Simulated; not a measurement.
**Notes on InCoS**

```
Co S In
1.0
     2.62922    4.47751    0.06886
    -2.64619    4.48731    0.04493
     0.02520   -2.93461    4.17157
Co S In
2 2 2
Direct
  0.02197 0.92503 0.46226
  0.44480 0.95800 0.40455
  0.28166 0.29567 0.82759
  0.70168 0.72637 0.14807
  0.54894 0.51176 0.46833
  0.97673 0.99406 0.94185
```

The numbers come from plane-wave PAW DFT: PBE, spin-orbit coupling, 420 eV, 4×4×4 Γ-centred k points, fermi-dirac occupations (width 0.1 eV). Nothing was relaxed.

The state carries no moments; the state need not be the lowest.

(1) What happens at the Fermi level?

(2) What does the stress say?

(3) Which atom feels the largest force, and which way?

(4) Which element gives electrons and which takes them?

Origin: a cell with a point defect, so it need not be a known compound. Caveats: the k mesh is coarse if the cell is a metal; atoms or cell far from equilibrium; the SCF threshold is loose for a stress.

Results:

(1) It is a metal, with about 4.4 states/eV a cell as the mean within 0.25 eV of the Fermi level, mostly Co d (56 %) and S p (23 %).

(2) The pressure is 15.7 GPa (compression positive), so with the atoms held at these fractions the cell would first expand; the forces are large, so a full relaxation may end otherwise. The principal stresses 10.1, 15.1, 21.9 GPa differ, so its shape would change too.

(3) The largest is on Co2: 5.46 eV/Å, components (-3.49, 1.66, 3.85). It makes 134° with the line to a nearest neighbour, S4 at 1.88 Å.

(4) Bader charges in e: In +0.67 to +0.73, Co -0.00, S -0.80 to -0.58. In the mean In gives up most and S takes most.

The run behind this (6 atoms in its input) took 4.1 min on 2 threads (processor not recorded). The program was a development build.
